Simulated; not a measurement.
input.yaml

```yaml
crystal:
  lattice:
    - [14.0, 0.0, 0.0]
    - [0.0, 14.4, 0.0]
    - [0.0, 0.0, 14.8]
  atoms:
    - { symbol: Os, position: [0.5, 0.5, 0.5], spin: 2.0 }
  symmetry: { detect: false, time_reversal: true }
hamiltonian:
  xc: rpbe
  pseudopotentials:
    kind: paw
    paw:
      Os: "pseudopotentials/Os.paw"
basis:
  ecutwfc: 420
  fft_grid_basis: typed
kpoints:
  mp_grid: { grid: [1, 1, 1], shift: [0, 0, 0] }
magnetization:
  spin_polarized: true
scf:
  occupations: { method: fermi_dirac, width: 0.01 }
```

and its output:

```
Engine: dft, aarch64-unknown-linux-gnu
Pseudopotentials: kind: paw
Pseudopotential: Os, paw, valence charge 16, recommended cutoff 420 eV (normal) 
Functional definition: RPBE
  parameter kappa = 0.804
  parameter beta = 0.06672455060314922
  exchange = rpbe_x(kappa = kappa, mu = beta*pi^2/3)
  correlation = pbe_c(beta = beta)
Crystal: 1 atoms, lattice volume = 2983.680 Å³
Basis set: ecut = 420 eV, 58327 PW (Γ)
Bands: 13, of which v1, the nominal top of the filled ones, is band 8 counted from 1 (7 counted from 0)
Symmetry: 1 space group operations
k-points: 1
Non-local potential: Os, projectors of the file, l = 0: 3, l = 1: 2, l = 2: 2, l = 3: 1
PAW form: soft (Blöchl's): semilocal exchange-correlation on the pseudo side does not see the compensation charge
PAW frozen core: Os, regenerated for the run's functional, and the local potential with it (the file was generated under x = pbe(κ = 0.804, μ = 0.2195149727645171), c = pbe(β = 0.06672455060314922))
PAW one-centre angular grid: Os, 590 points (default); XC on 64 Gauss nodes
Initial density: superposition of atomic densities (neutral atoms: chi_scale 0, normalization atom)
Starting moments: Σ|m| = 2 μB on 1 of 1 site
Initial wavefunctions: pseudopotential atomic-orbital guess
Functional: x = rpbe, c = pbe(β = 0.06672455060314922)
iter 1 solved again at ethr=6.33e-4 eV; its pass at ethr=3.10e-3 eV (dr2=1.01e-1 eV) is discarded
SCF iter   1: F=—  HF=-11390.092615 eV  |F-HF|=—  |Δ(HF+E_count)|=         —  Δρ=6.50e-3 (↑6.50e-3 ↓6.24e-3)  dr2=4.29e-3  dr2_m=1.11e0  M=4.000 μB ∫|m|=4.010 μB  β_m=0.30  ethr=6.33e-4  ⟨swp⟩=1.0  Hψ=209  notcnv=0
Mixer restart at iter 1: flushing history
eigensolver tolerance schedule: the retry pair's looser diagonalisation over-reported the residual by 22.61 of it (diagonalisation noise at an unbounded share of the residual, at the tolerance the schedule requests for it); recorded, not acted on — ethr = c·dr2/N_el stays at c = 1.0e-1
spin=Collinear: Resta preconditioning applied to the charge; magnetization (m = ρ↑ − ρ↓) channel mixes plain (no charge-response kernel on spin).
SCF iter   2: F=—  HF=-11390.008373 eV  |F-HF|=—  |Δ(HF+E_count)|=         —  Δρ=5.75e-3 (↑4.59e-3 ↓5.75e-3)  dr2=9.81e-2  dr2_m=6.48e-1  M=4.000 μB ∫|m|=4.016 μB  β_m=0.30  ethr=2.68e-5  ⟨swp⟩=3.5  Hψ=61  notcnv=0
Mixer restart at iter 2: flushing history
SCF iter   3: F=—  HF=-11389.965777 eV  |F-HF|=—  |Δ(HF+E_count)|=   4.26e-2  Δρ=4.08e-3 (↑3.25e-3 ↓4.08e-3)  dr2=4.75e-2  dr2_m=3.28e-1  M=4.000 μB ∫|m|=4.022 μB  β_m=0.65  ethr=2.68e-5  ⟨swp⟩=3.5  Hψ=61  notcnv=0
...
SCF iter  25: F=-11390.018700 eV  HF=-11390.018683 eV  |F-HF|=1.68e-5  |Δ(HF+E_count)|=   2.20e-5  Δρ=3.32e-5 (↑3.07e-6 ↓3.32e-5)  dr2=9.49e-6  dr2_m=8.85e-6  M=4.000 μB ∫|m|=4.047 μB  ethr=5.47e-12  ⟨swp⟩=1.0  Hψ=114  notcnv=0
Mixer restart at iter 25: flushing history
iteration 25: the SCF's residuals had fallen too slowly under its mixing. It goes on by minimising its free energy, and can end on another state than longer mixing would; under `scf.algorithm: density_mixing` no SCF does so, but by `scf.convergence.dm_fallback`
SCF iter  26: F=—  HF=-11390.081852 eV  |F-HF|=—  |Δ(HF+E_count)|=   6.32e-2  Δρ=6.94e-4 (↑6.94e-4 ↓3.03e-4)  dr2=2.61e-2  dr2_m=1.95e-3  M=4.000 μB ∫|m|=4.042 μB  ethr=5.47e-12  ⟨swp⟩=5.0  Hψ=311  notcnv=0
SCF iter  27: F=—  HF=-11390.073276 eV  |F-HF|=—  |Δ(HF+E_count)|=   8.58e-3  Δρ=2.19e-4 (↑7.84e-5 ↓2.19e-4)  dr2=1.66e-3  dr2_m=3.25e-4  M=4.000 μB ∫|m|=4.042 μB  ethr=5.47e-12  ⟨swp⟩=4.5  Hψ=206  notcnv=0
SCF iter  28: F=—  HF=-11390.073183 eV  |F-HF|=—  |Δ(HF+E_count)|=   9.32e-5  Δρ=4.82e-5 (↑3.44e-5 ↓4.82e-5)  dr2=1.78e-4  dr2_m=1.81e-5  M=4.000 μB ∫|m|=4.042 μB  ethr=5.47e-12  ⟨swp⟩=4.0  Hψ=165  notcnv=0
SCF iter  29: F=—  HF=-11390.073153 eV  |F-HF|=—  |Δ(HF+E_count)|=   2.96e-5  Δρ=1.40e-5 (↑1.33e-5 ↓1.40e-5)  dr2=7.84e-6  dr2_m=3.10e-6  M=4.000 μB ∫|m|=4.042 μB  ethr=5.47e-12  ⟨swp⟩=4.0  Hψ=158  notcnv=0
SCF iter  30: F=—  HF=-11390.073171 eV  |F-HF|=—  |Δ(HF+E_count)|=   1.79e-5  Δρ=3.85e-6 (↑2.96e-6 ↓3.85e-6)  dr2=2.41e-7  dr2_m=2.38e-7  M=4.000 μB ∫|m|=4.042 μB  ethr=5.47e-12  ⟨swp⟩=4.0  Hψ=146  notcnv=0
SCF iter  31: F=-11390.073173 eV  HF=-11390.073173 eV  |F-HF|=4.89e-9  |Δ(HF+E_count)|=   1.51e-6  Δρ=6.14e-7 (↑5.08e-7 ↓6.14e-7)  dr2=1.40e-8  dr2_m=3.13e-9  M=4.000 μB ∫|m|=4.042 μB  ethr=5.47e-12  ⟨swp⟩=3.0  Hψ=123  notcnv=0
SCF iter  32: F=-11390.073173 eV  HF=-11390.073173 eV  |F-HF|=4.88e-9  |Δ(HF+E_count)|=  1.82e-11  Δρ=6.14e-7 (↑5.08e-7 ↓6.14e-7)  dr2=1.40e-8  dr2_m=3.13e-9  M=4.000 μB ∫|m|=4.042 μB  ethr=5.47e-12  ⟨swp⟩=1.0  Hψ=94  notcnv=0
SCF 1 converged in 32 iterations: F = -11390.073173 eV  dr2 = 1.40e-8
iteration 32: the least curvature of the free energy that was read at this close is 0.001 (0.096 in the run's own bands): near zero (its residual is 0.005), and the free energy falls along no way that was tried (none was if the reading's last walks met no value under 0.05)
at 6 of the mixer's solves, the last at iteration 24, it left a direction of its history that read negative out of its fit and stepped the other way along it
SCF converged after 32 iterations
Stability not told: the lowest value that the SCF's own minimisation read on its close, 8.5e-2 (residual 1.9e-3), is positive but too near zero to vouch for directions that it does not look along, and a probe of this close did not settle it: no lower mode is shown, and none is ruled out
Magnetization: 4.0000 μB (10.0000 up, 6.0000 down)
Absolute magnetization: 4.0424 μB (∫|ρ↑−ρ↓|, with the PAW one-centre terms)
Spin contamination: 0.0116 ħ² per cell (⟨S²⟩ above its minimum at these occupations)
Per-site moments (μB) at R_I (Å): [(4.000028791789366, 5.775)]
Free energy (F): -11390.073173 eV
Harris-Foulkes:  -11390.073173 eV  (|F-HF|=4.88e-9)
Internal energy: -11390.073172 eV  (E = F + TS)
E sigma→0 (E₀):  -11390.073172 eV
Entropy (-TS):   -0.000001 eV (-0.001 meV/atom)
Fermi energy:    -4.645817 eV
--- Per-component energies (eV) ---
  E_band       = -531.903756
  E_kinetic    = 555.107430
  E_local      = -3989.082926  (includes V_loc(G=0)·N_el)
  E_nonlocal   = -0.045666
  E_hartree    = 1692.589889
  E_xc         = -260.606518
  E_vxc        = -274.344858  (∫ρ·V_xc dr)
  E_paw        = -9025.037914  (= ΣΔE_a)
  E_vpaw       = -208.723061  (= ΣTr[D̂ρ^β])
  E_aug_tail   = -0.000065  (compensation charges beyond the density's cutoff)
  E_ewald      = -362.973644
  E_core_change = -0.023758  (= ΣΔE_core)
  E_smearing   = -0.000001  (= −TS)
  E_closure    = 0.000000  (closes the sum)
  Σ components = -11390.073173   (vs F -11390.073173, Δ=0.00e0)
--- Band table (eV) ---
  k-point 0 ↑: bands = ["-91.4978", "-51.6194", "-50.8943", "-50.8938", "-7.0357", "-7.0354", "-6.9892", "-6.9686", "-6.3829", "-6.2699", "-1.2826", "-1.2820", "-1.2673"]
  k-point 0 ↓: bands = ["-89.8156", "-49.1003", "-48.8263", "-48.8261", "-4.9720", "-4.7766", "-4.5151", "-4.2563", "-4.2561", "-3.5981", "-0.8913", "-0.7317", "-0.7299"]
```

The run behind this took 80 s on 2 threads (processor not recorded). The program was a development build.
